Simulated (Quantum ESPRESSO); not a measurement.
# BP (F-43m): modes at Γ and the response to a field, part 2 of 4

Aim: the zone-centre modes of BP (F-43m).

Quantum ESPRESSO 7.5; DFT LDA, scalar-relativistic, plane waves, JTH PAW pseudopotentials.

So far. Step 2 (A probe with smearing): A gap of 1.3 eV opens on this mesh, so the crystal is taken as an insulator; the start stands at -5.2 GPa. Step 4 (Ground state): The cell stands at -0.033 GPa, close enough for phonons.

## Step 5: Zone-centre response

At q = 0 one unit cell holds all displacements; symmetry groups them into irreducible representations that are solved one by one. The response to a field gives ε∞ and the Born charges, which polar modes need.

The input, ph.in:

```
phonons
 &inputph
    prefix='x',
    outdir='./tmp',
    fildyn='g.dyn',
    tr2_ph=1.0d-18,
    epsil=.true.,
 /
0.000000000000 0.000000000000 0.000000000000
```

The run is started by

```console
> OMP_NUM_THREADS=1 mpirun -n 4 ph.x -nk 4 -in ph.in > ph.out
```

Output:

```text
[banners, grids, parts of the stress and lines that vanish by symmetry left out]
[banner, memory and clock lines left out]
Program PHONON v.7.5

     ./tmp/x.save/

     file B.upf: wavefunction(s)  2S 0S 2P 0P renormalized
     file P.upf: wavefunction(s)  0S 0P renormalized

     IMPORTANT: XC functional enforced from input :
     Exchange-correlation= PW
                           (   1   4   0   0   0   0   0)
     Any further DFT definition will be discarded
     Please, verify this is what you really want

     G-vector sticks info

     negative rho (up, down):  7.998E-04 0.000E+00
     Reading collected, re-writing distributed wavefunctions in ./tmp/

     Number and degeneracy of irreps per q-point
       N         xq(1)         xq(2)         xq(3)   N irreps
       1   0.000000000   0.000000000   0.000000000       2
        3   3

     Calculation of q =    0.0000000   0.0000000   0.0000000

     phonons

     bravais-lattice index     =            2
     lattice parameter (alat)  =       8.4841  a.u.
     unit-cell volume          =     152.6726 (a.u.)^3
     number of atoms/cell      =            2
     number of atomic types    =            2
     kinetic-energy cut-off    =      50.0000  Ry
     charge density cut-off    =     400.0000  Ry
     convergence threshold     =      1.0E-18
     beta                      =       0.7000
     number of iterations used =            4
     Exchange-correlation= PW
                           (   1   4   0   0   0   0   0)

     celldm(1)=    8.48412  celldm(2)=    0.00000  celldm(3)=    0.00000
     celldm(4)=    0.00000  celldm(5)=    0.00000  celldm(6)=    0.00000

     crystal axes: (cart. coord. in units of alat)
               a(1) = ( -0.5000  0.0000  0.5000 )
               a(2) = (  0.0000  0.5000  0.5000 )
               a(3) = ( -0.5000  0.5000  0.0000 )

     reciprocal axes: (cart. coord. in units 2 pi/alat)
               b(1) = ( -1.0000 -1.0000  1.0000 )
               b(2) = (  1.0000  1.0000  1.0000 )
               b(3) = ( -1.0000  1.0000 -1.0000 )

     Atoms inside the unit cell:

     Cartesian axes

     site n.  atom      mass           positions (alat units)
        1  B      10.8100   tau(    1) = (    0.00000    0.00000    0.00000  )
        2  P      30.9738   tau(    2) = (   -0.25000    0.25000    0.25000  )

     Computing dynamical matrix for
                    q = (   0.0000000   0.0000000   0.0000000 )

     25 Sym.Ops. (with q -> -q+G )

     G cutoff =  729.3136  (  20539 G-vectors)     FFT grid: ( 40, 40, 40)
     G cutoff =  364.6568  (   7391 G-vectors)  smooth grid: ( 27, 27, 27)
     number of k points=    72
                       cart. coord. in units 2pi/alat
        k(    1) = (   0.0000000   0.0000000   0.0000000), wk =   0.0011574
        k(    2) = (  -0.0833333   0.0833333  -0.0833333), wk =   0.0092593
        k(    3) = (  -0.1666667   0.1666667  -0.1666667), wk =   0.0092593
        [... further k-points left out ...]

     PseudoPot. # 1 for B  read from file:
     ./pseudo/B.upf
     Pseudo is Projector augmented-wave + core cor, Zval =  3.0
     Shape of augmentation charge: SINC**2
     Using radial grid of  906 points,  4 beta functions with:
                l(1) =   0
                l(2) =   0
                l(3) =   1
                l(4) =   1
     Q(r) pseudized with 0 coefficients

     PseudoPot. # 2 for P  read from file:
     ./pseudo/P.upf
     Pseudo is Projector augmented-wave + core cor, Zval =  5.0
     Shape of augmentation charge: SINC**2
     Using radial grid of  994 points,  4 beta functions with:
                l(1) =   0
                l(2) =   0
                l(3) =   1
                l(4) =   1
     Q(r) pseudized with 0 coefficients

     Mode symmetry, T_d (-43m)  point group:

     Electric field:
     Dielectric constant
     Born effective charges as d Force / d E

     Atomic displacements:
     There are    2 irreducible representations

     Representation     1      3 modes -  To be done

     Representation     2      3 modes -  To be done

     Alpha used in Ewald sum =   2.8000

     negative rho (up, down):  7.998E-04 0.000E+00

     Electric Fields Calculation

      iter #   1   av.it.:   5.7
      thresh= 1.000E-02 alpha_mix =  0.700 |ddv_scf|^2 =  4.417E-08

      iter #   2   av.it.:  10.7
      thresh= 2.102E-05 alpha_mix =  0.700 |ddv_scf|^2 =  8.565E-10

      iter #   3   av.it.:  10.7
      thresh= 2.927E-06 alpha_mix =  0.700 |ddv_scf|^2 =  1.983E-11

      iter #   4   av.it.:  10.8
      thresh= 4.453E-07 alpha_mix =  0.700 |ddv_scf|^2 =  1.091E-13

      iter #   5   av.it.:  10.4
      thresh= 3.304E-08 alpha_mix =  0.700 |ddv_scf|^2 =  4.663E-15

      iter #   6   av.it.:  10.3
      thresh= 6.829E-09 alpha_mix =  0.700 |ddv_scf|^2 =  9.593E-18

      iter #   7   av.it.:  10.5
      thresh= 3.097E-10 alpha_mix =  0.700 |ddv_scf|^2 =  2.829E-19

     End of electric fields calculation

          Dielectric constant in cartesian axis

          (       9.214444718       0.000000000       0.000000000 )
          (      -0.000000000       9.214444718      -0.000000000 )
          (       0.000000000      -0.000000000       9.214444718 )

          Effective charges (d Force / dE) in cartesian axis without acoustic sum rule applied (asr)

           atom    1  B     Mean Z*:       -0.63325
      Ex  (       -0.63325        0.00000        0.00000 )
      Ey  (        0.00000       -0.63325        0.00000 )
      Ez  (        0.00000        0.00000       -0.63325 )
           atom    2  P     Mean Z*:        0.62948
      Ex  (        0.62948       -0.00000        0.00000 )
      Ey  (        0.00000        0.62948        0.00000 )
      Ez  (       -0.00000       -0.00000        0.62948 )

          Effective charges Sum: Mean:       -0.00377
             -0.00377        0.00000       -0.00000
              0.00000       -0.00377        0.00000
              0.00000        0.00000       -0.00377

          Effective charges (d Force / dE) in cartesian axis with asr applied:
           atom    1  B     Mean Z*:       -0.63136
      E*x (       -0.63136        0.00000        0.00000 )
      E*y (        0.00000       -0.63136        0.00000 )
      E*z (        0.00000        0.00000       -0.63136 )
           atom    2  P     Mean Z*:        0.63136
      E*x (        0.63136       -0.00000       -0.00000 )
      E*y (        0.00000        0.63136        0.00000 )
      E*z (       -0.00000       -0.00000        0.63136 )

     Representation #   1 modes #   1   2   3

     Self-consistent Calculation

      iter #   1   av.it.:   5.5
      thresh= 1.000E-02 alpha_mix =  0.700 |ddv_scf|^2 =  2.619E-08

      iter #   2   av.it.:  10.7
      thresh= 1.618E-05 alpha_mix =  0.700 |ddv_scf|^2 =  4.862E-10

      iter #   3   av.it.:  10.7
      thresh= 2.205E-06 alpha_mix =  0.700 |ddv_scf|^2 =  2.861E-11

      iter #   4   av.it.:  10.7
      thresh= 5.349E-07 alpha_mix =  0.700 |ddv_scf|^2 =  9.874E-14

      iter #   5   av.it.:  10.4
      thresh= 3.142E-08 alpha_mix =  0.700 |ddv_scf|^2 =  4.403E-15

      iter #   6   av.it.:  10.4
      thresh= 6.635E-09 alpha_mix =  0.700 |ddv_scf|^2 =  1.320E-17

      iter #   7   av.it.:  10.6
      thresh= 3.633E-10 alpha_mix =  0.700 |ddv_scf|^2 =  4.758E-19

     End of self-consistent calculation

     Convergence has been achieved

     Representation #   2 modes #   4   5   6

     Self-consistent Calculation

      iter #   1   av.it.:   5.4
      thresh= 1.000E-02 alpha_mix =  0.700 |ddv_scf|^2 =  3.178E-08

      iter #   2   av.it.:  11.0
      thresh= 1.783E-05 alpha_mix =  0.700 |ddv_scf|^2 =  5.600E-11

      iter #   3   av.it.:  11.0
      thresh= 7.483E-07 alpha_mix =  0.700 |ddv_scf|^2 =  1.216E-12

      iter #   4   av.it.:  11.0
      thresh= 1.103E-07 alpha_mix =  0.700 |ddv_scf|^2 =  3.568E-14

      iter #   5   av.it.:  11.0
      thresh= 1.889E-08 alpha_mix =  0.700 |ddv_scf|^2 =  2.372E-16

      iter #   6   av.it.:  11.0
      thresh= 1.540E-09 alpha_mix =  0.700 |ddv_scf|^2 =  2.854E-19

     End of self-consistent calculation

     Convergence has been achieved

     Number of q in the star =    1
     List of q in the star:
          1   0.000000000   0.000000000   0.000000000

          Dielectric constant in cartesian axis

          (       9.214444718       0.000000000       0.000000000 )
          (      -0.000000000       9.214444718      -0.000000000 )
          (       0.000000000      -0.000000000       9.214444718 )

          Effective charges (d Force / dE) in cartesian axis without acoustic sum rule applied (asr)

           atom    1  B     Mean Z*:       -0.63325
      Ex  (       -0.63325        0.00000        0.00000 )
      Ey  (        0.00000       -0.63325        0.00000 )
      Ez  (        0.00000        0.00000       -0.63325 )
           atom    2  P     Mean Z*:        0.62948
      Ex  (        0.62948       -0.00000        0.00000 )
      Ey  (        0.00000        0.62948        0.00000 )
      Ez  (       -0.00000       -0.00000        0.62948 )

          Effective charges Sum: Mean:       -0.00377
             -0.00377        0.00000       -0.00000
              0.00000       -0.00377        0.00000
              0.00000        0.00000       -0.00377

          Effective charges (d Force / dE) in cartesian axis with asr applied:
           atom    1  B     Mean Z*:       -0.63136
      E*x (       -0.63136        0.00000        0.00000 )
      E*y (        0.00000       -0.63136        0.00000 )
      E*z (        0.00000        0.00000       -0.63136 )
           atom    2  P     Mean Z*:        0.63136
      E*x (        0.63136       -0.00000       -0.00000 )
      E*y (        0.00000        0.63136        0.00000 )
      E*z (       -0.00000       -0.00000        0.63136 )

     Diagonalizing the dynamical matrix

     q = (    0.000000000   0.000000000   0.000000000 )

 **************************************************************************
     freq (    1) =      -0.009857 [THz] =      -0.328808 [cm-1]
     freq (    2) =      -0.009857 [THz] =      -0.328808 [cm-1]
     freq (    3) =      -0.009857 [THz] =      -0.328808 [cm-1]
     freq (    4) =      24.623975 [THz] =     821.367385 [cm-1]
     freq (    5) =      24.623975 [THz] =     821.367385 [cm-1]
     freq (    6) =      24.623975 [THz] =     821.367385 [cm-1]
 **************************************************************************

     Mode symmetry, T_d (-43m)  point group:

     freq (   1-   3) =         -0.3  [cm-1]   --> T_2  G_15 P_4   I+R
     freq (   4-   6) =        821.4  [cm-1]   --> T_2  G_15 P_4   I+R
```

It took 20 s on 4 MPI ranks of Intel Xeon 6975P-C (Granite Rapids), shared host.

This step gave:

```
miss of the charge sum rule                                       : 0.003770 e
largest acoustic frequency at the zone centre before the sum rule : -0.33 cm⁻¹
highest optical zone-centre mode (no LO-TO term)                  : 821.4 cm⁻¹
lowest optical zone-centre mode                                   : 821.4 cm⁻¹
mean high-frequency dielectric constant                           : 9.214
largest Born charge in size (third of the trace)                  : 0.6332 e
```

Born charge (rows field, columns displacement), before the sum rule (e), principal values of the symmetric part by kind of site:

```csv
atom,atoms with these values,low,middle,high,mean
B1,1,-0.6332,-0.6332,-0.6332,-0.6332
P2,1,0.6295,0.6295,0.6295,0.6295
```

In full for B1:

```
-0.6332  0.0000  0.0000
 0.0000 -0.6332  0.0000
 0.0000  0.0000 -0.6332
```

High-frequency dielectric tensor:

```
9.21 0.00 0.00
0.00 9.21 0.00
0.00 0.00 9.21
```

The acoustic modes at Γ come out as far as 0.3 cm⁻¹ from zero, where they should vanish, a small numerical error; the Born charges miss their sum rule by 0.0038 e, which is good.

## Step 6: Modes with the sum rule

A rigid shift of the crystal must cost nothing, but grids and finite bases break this; the acoustic sum rule is imposed before the matrix is diagonalised again. With Born charges the intensities follow, and the static dielectric tensor.

The input, dynmat.in:

```
 &input
    fildyn='g.dyn',
    asr='simple',
    fileig='dynmat.eig',
    lperm=.true.,
 /
```

The run is started by

```console
> dynmat.x -in dynmat.in > dynmat.out
```

Output:

```text
[banner, memory and clock lines left out]
Program DYNMAT v.7.5

     Reading Dynamical Matrix from file g.dyn
     ...Force constants read
     ...epsilon and Z* read
     A direction for q was not specified:TO-LO splitting will be absent

     Polarizability (A^3 units)
     multiply by 0.267512 for Clausius-Mossotti correction
        14.788797   -0.000000    0.000000
         0.000000   14.788797   -0.000000
         0.000000   -0.000000   14.788797

     IR activities are in (D/A)^2/amu units

# mode   [cm-1]    [THz]      IR
    1      0.00    0.0000    0.0000
    2      0.00    0.0000    0.0000
    3      0.00    0.0000    0.0000
    4    821.37   24.6240    1.1477
    5    821.37   24.6240    1.1477
    6    821.37   24.6240    1.1477

Electronic dielectric permittivity tensor (relative, adimensional)
         9.214445   -0.000000    0.000000
         0.000000    9.214445   -0.000000
         0.000000   -0.000000    9.214445

 ... with zone-center polar mode contributions
         9.374816    0.000000    0.000000
         0.000000    9.374816    0.000000
         0.000000    0.000000    9.374816
```

The job ended after 0.71 s (1 thread).

Numbers from this step:

- mean static dielectric constant: 9.375

Unit eigenvectors of the mass-weighted matrix after the sum rule; no LO-TO term. The modes at Γ (shares of kinetic energy by element, %):

| mode | frequency (cm⁻¹) | symmetry | B % | P % |
| --- | --- | --- | --- | --- |
| 1 | 0.0 | acoustic | 26 | 74 |
| 2 | 0.0 | acoustic | 26 | 74 |
| 3 | 0.0 | acoustic | 26 | 74 |
| 4 | 821.4 | T2 | 74 | 26 |
| 5 | 821.4 | T2 | 74 | 26 |
| 6 | 821.4 | T2 | 74 | 26 |

Displacements in mode 6 (821.4 cm⁻¹), the largest set to 1:
```
B1   1.00  0.00  0.00
P2  -0.35  0.00  0.00
```

Degenerate modes summed, no LO-TO term. Lines of the infrared spectrum (strongest = 100):

```
position (cm⁻¹)  lines merged  label  IR intensity, relative
            821             3     T2                     100
```

Static dielectric tensor (ions relaxed, fixed cell):

```
9.37 0.00 0.00
0.00 9.37 0.00
0.00 0.00 9.37
```

The rule moves no optical mode by more than 0.1 cm⁻¹.

## Step 7: Modes along a direction of q (1 0 0)

A longitudinal polar mode sets up a macroscopic field that stiffens it; the term hangs on the direction from which q goes to zero.

The input, dynmat.in:

```
 &input
    fildyn='g.dyn',
    asr='simple',
    fileig='dynmat.eig',
    q(1)=1.0,
    q(2)=0.0,
    q(3)=0.0,
 /
```

The run is started by

```console
> dynmat.x -in dynmat.in > dynmat.out
```

Output:

```text
[banner, memory and clock lines left out]
Program DYNMAT v.7.5

     Reading Dynamical Matrix from file g.dyn
     ...Force constants read
     ...epsilon and Z* read

     Polarizability (A^3 units)
     multiply by 0.267512 for Clausius-Mossotti correction
        14.788797   -0.000000    0.000000
         0.000000   14.788797   -0.000000
         0.000000   -0.000000   14.788797

     IR activities are in (D/A)^2/amu units

# mode   [cm-1]    [THz]      IR
    1      0.00    0.0000    0.0000
    2      0.00    0.0000    0.0000
    3      0.00    0.0000    0.0000
    4    821.37   24.6240    1.1477
    5    821.37   24.6240    1.1477
    6    828.48   24.8373    1.1477
```

The job ended after 0.72 s (1 thread).

Read from the output:

```yaml
highest_mode_moved_by_the_lo_to_term: 828.5 cm⁻¹
```

Zone-centre frequencies as printed; negative means imaginary. Modes:

```
mode  frequency (cm⁻¹)
   1                 0
   2                 0
   3                 0
   4             821.4
   5             821.4
   6             828.5
```

The field moves one mode, from 821 to 828 cm⁻¹; the others stay.

## Step 8: Ground state, volume × 0.94

Bonds stiffen under compression, so frequencies follow the volume; the atoms are not relaxed anew.

The input, scf.in:

```
 &control
    calculation='scf',
    prefix='x',
    outdir='./tmp',
    pseudo_dir='./pseudo',
    tprnfor=.true.,
    tstress=.true.,
 /
 &system
    ibrav=2,
    celldm(1)=8.31093046,
    nat=2,
    ntyp=2,
    ecutwfc=50.0,
    ecutrho=400.0,
    occupations='fixed',
    nbnd=6,
 /
 &electrons
    conv_thr=1.0d-12,
    mixing_beta=0.7,
    electron_maxstep=100,
 /
ATOMIC_SPECIES
 B      10.8100  B.upf
 P      30.9738  P.upf
ATOMIC_POSITIONS crystal
 B      0.000000000   0.000000000   0.000000000
 P      0.250000000   0.250000000   0.250000000
K_POINTS automatic
 12 12 12 0 0 0
```

The run is started by

```console
> OMP_NUM_THREADS=1 mpirun -n 4 pw.x -nk 4 -in scf.in > scf.out
```

Output:

```text
[banners, grids, parts of the stress and lines that vanish by symmetry left out]
[banner, memory and clock lines left out]
Program PWSCF v.7.5

[...]
kinetic-energy cutoff     =      50.0000  Ry
     charge density cutoff     =     400.0000  Ry
     scf convergence threshold =      1.0E-12
[...]
Exchange-correlation= SLA PW NOGX NOGC
                           (   1   4   0   0   0   0   0)
[...]
24 Sym. Ops. (no inversion) found
[...]
number of k points=    72
[...]
End of self-consistent calculation
[...]
highest occupied, lowest unoccupied level (ev):    10.3493   11.4145
!    total energy              =     -64.29995670 Ry
[...]
convergence has been achieved in  10 iterations
[...]
atom    1 type  1   force =    -0.00000000   -0.00000000    0.00000000
     atom    2 type  2   force =     0.00000000    0.00000000    0.00000000
     Total force =     0.000000     Total SCF correction =     0.000000
[...]
total   stress  (Ry/bohr**3)                   (kbar)     P=      121.94
[...]
XML data file, charge density, pseudopotentials, collected wavefunctions
```

Run time: 3.5 s. Hardware: 4 MPI ranks.

This step gave:

```
volume per atom   : 10.63 Å³
pressure          : 12.19 GPa
gap on the k-mesh : 1.065 eV
```

[end of part 2 of 4]

[Host names and launcher messages were left out of these logs when they were recorded.]

[Logs are printed without paths, hosts, clocks, repeated set-up lines and the standing remarks that a program may print on its own settings, such as how far it seeks lower states.]

[Hosts, paths, dates, database ids (printed as entryN), source tags and the programs' standing remarks are cut or masked in the printed files.]
